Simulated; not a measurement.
# Charge transition levels of Be started in the widest void in β-Si3N4 (first site at 0.500, 0.500, 0.500 in fractions of the cell)

Supercell of 169 atoms (a = 15.249 Å, b = 15.249 Å, c = 8.731 Å, α = 90.00°, β = 90.00°, γ = 120.00°), the single k point (¼, ¼, ¼) without its symmetry partners, the program with PAW and plane waves, without spin–orbit coupling. Each charge state was relaxed with PBEsol; other functionals are single points on PBEsol atoms; where several starts ran, each row takes the lowest. The valence top and gap of the host come from its small cell on a dense mesh, with the band extrema sought between the mesh points, lined up by the mean potential. Energies hold the monopole and alignment terms (assumed dielectric constant 8) and put the Fermi level at the host's valence top.

PBEsol (host gap 4.19 eV):

```tsv
charge	energy less that of q = +2 (eV)	moment (μB)	nearest atoms to the placed atom or the middle of the vacant sites (Å)
+2	0.000	0 (no spin)	N 1.76, N 1.84, N 1.89, Si 2.24
+1	2.021	1.0	N 1.79, N 1.84, Si 2.32, Si 2.51
0	5.179	0 (no spin)	N 2.60, N 2.61, N 2.61, N 2.62
```

(1) Where do the PBEsol transition levels lie? A level (q/q′) is [E(q′) − E(q)]/(q − q′).

HSE06 (host gap 5.76 eV):

```tsv
charge	energy less that of q = +2 (eV)	moment (μB)	nearest atoms to the placed atom or the middle of the vacant sites (Å)
+2	0.000	0 (no spin)	N 1.76, N 1.84, N 1.89, Si 2.24
+1	2.793	1.0	N 1.79, N 1.84, Si 2.32, Si 2.51
0	7.076	0 (no spin)	N 2.60, N 2.61, N 2.61, N 2.62
```

(2) Where do the HSE06 transition levels lie? A level (q/q′) is [E(q′) − E(q)]/(q − q′).

(3) By HSE06 the formation energies against the elements at the valence top are -1.33 eV (q = +2), 1.47 eV (q = +1), 5.75 eV (q = 0). Which of these states is stable with the Fermi level 2.88 eV above the valence top?

Each state relaxed from few starts and may have missed a lower structure; the structure can change with the charge, also beyond the atoms listed.

Results:

(1) Among the charges computed, from the valence top: (+2/+1) at 2.02 eV; (+1/0) at 3.16 eV.

(2) Among the charges computed, from the valence top: (+2/+1) at 2.79 eV; (+1/0) at 4.28 eV.

(3) E(q) + q·E_F gives 4.43 eV (q = +2), 4.35 eV (q = +1), 5.75 eV (q = 0), so q = +1.

Wall-clock times, where recorded: PBEsol single point (5 runs, 2 to 168 atoms), 0.6 to 51 s each on 7 to 8 threads, plus one NVIDIA GB300 GPU for 2 of the runs; PBEsol relaxation (3 runs, 169 atoms), 7.5 to 24 s each on one NVIDIA GB200 GPU, with 8 threads; HSE06 single point (7 runs, 2 to 169 atoms), 13 s to 28 min each on 2 to 8 threads, plus one NVIDIA GB200 or GB300 GPU for 4 of the runs. They ran on 2 to 8 threads of Arm Neoverse V2 (where recorded), plus one NVIDIA GB200 or GB300 GPU for 9 of the runs. Each time covers all that its run computed. Some machines were shared, so the times are rough. The program was a development build.
